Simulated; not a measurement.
Runs of the program on CuO. It takes space group Pm-3m (No. 221, cubic). Conventional cell: a = 2.553 Å, b = 2.553 Å, c = 2.553 Å, α = 90.00°, β = 90.00°, γ = 90.00°. Around Cu (site symmetry m-3m) lie 8 O at 2.21 Å. O (site symmetry m-3m) has 8 Cu at 2.21 Å as nearest neighbours. Measurements of this composition are mostly on another form, of space group No. 15.

```csv
task,level,potentials or basis,cell,k mesh,cutoff (eV),smearing,basis error allowed,mesh quality,gap on the mesh (eV),pressure (GPa),relaxed volume (Å³/atom)
relaxation of cell and atoms,LDA,"all-electron LAPW, scalar-relativistic",relaxed,8 × 8 × 8,-,fermi-dirac 0.05 eV,0.002 eV/atom,coarse,-,0.0,8.35
relaxation of cell and atoms,PBE,"all-electron LAPW, scalar-relativistic",relaxed,8 × 8 × 8,-,fermi-dirac 0.05 eV,0.002 eV/atom,coarse,-,0.0,(a)
density of states,PBE,all-electron PAW datasets made for the crystal,as given,10 × 10 × 10,400,fermi-dirac 0.05 eV,-,not flagged,none,20.8,-
single point,PBE,"all-electron LAPW, scalar-relativistic",as given,6 × 6 × 6,309,fermi-dirac 0.04 eV,0.002 eV/atom,coarse,none,21.1,-
projected density of states,PBE,"all-electron LAPW, scalar-relativistic",as given,10 × 10 × 10,309,fermi-dirac 0.05 eV,0.002 eV/atom,not flagged,-,20.8,-
elastic constants,PBE,"all-electron LAPW, scalar-relativistic",as given,8 × 8 × 8,331,fermi-dirac 0.05 eV,0.002 eV/atom,coarse,none,20.7,-
relaxation of cell and atoms,PBEsol,"all-electron LAPW, scalar-relativistic",relaxed,8 × 8 × 8,-,fermi-dirac 0.05 eV,0.002 eV/atom,coarse,-,0.0,(b)
phonons,PBE,"all-electron LAPW, scalar-relativistic",as given,10 × 10 × 10,331,fermi-dirac 0.05 eV,0.002 eV/atom,not flagged,none,-,-
```

Alike in all rows: no spin polarisation.

Problem. Fill in the values left out.

Solution. (a) 9.15; (b) 8.68.

Caveats: some runs use coarse meshes; the run has no spin polarisation; the k mesh is thin for a metal, which can move the energy by tens of meV per atom (some runs); an odd number of electrons without spin polarisation forces a metal (some runs); a magnetic or distorted state may lie lower (some runs); semilocal functionals often make such compounds metallic where correlation or magnetic order opens a gap, which also shifts bond lengths (some runs); so large a pressure means that the cell lies far from this level's equilibrium, or that cutoff or potentials fall short (some runs); a metal's response needs a denser mesh (some runs).

A gap of «none» marks a metal or a gap under the smearing width.

The runs don't all hold the same shells in valence.

Cost: 8 timed runs behind this took 7.8 s to 1.7 min of wall time each (median 29 s), on one thread of various AMD EPYC, Arm Neoverse and Intel Xeon processors. Of these: PBE single point (2 atoms), 7.8 s; LDA cell relaxation (2 atoms), 24 s; PBE cell relaxation (2 atoms), 33 s; PBEsol cell relaxation (2 atoms), 33 s; PBE phonon run, 76 s; PBE elastic-constant run (2 atoms), 1.7 min. Launch command: `dft run input.yaml --threads 1 --pin off --max-ram 3072MiB --backend cpu --events-out ev --progress --plain --runs-dir out`. Each time covers all that its run computed. The hosts were shared with other jobs. The program was a development build.
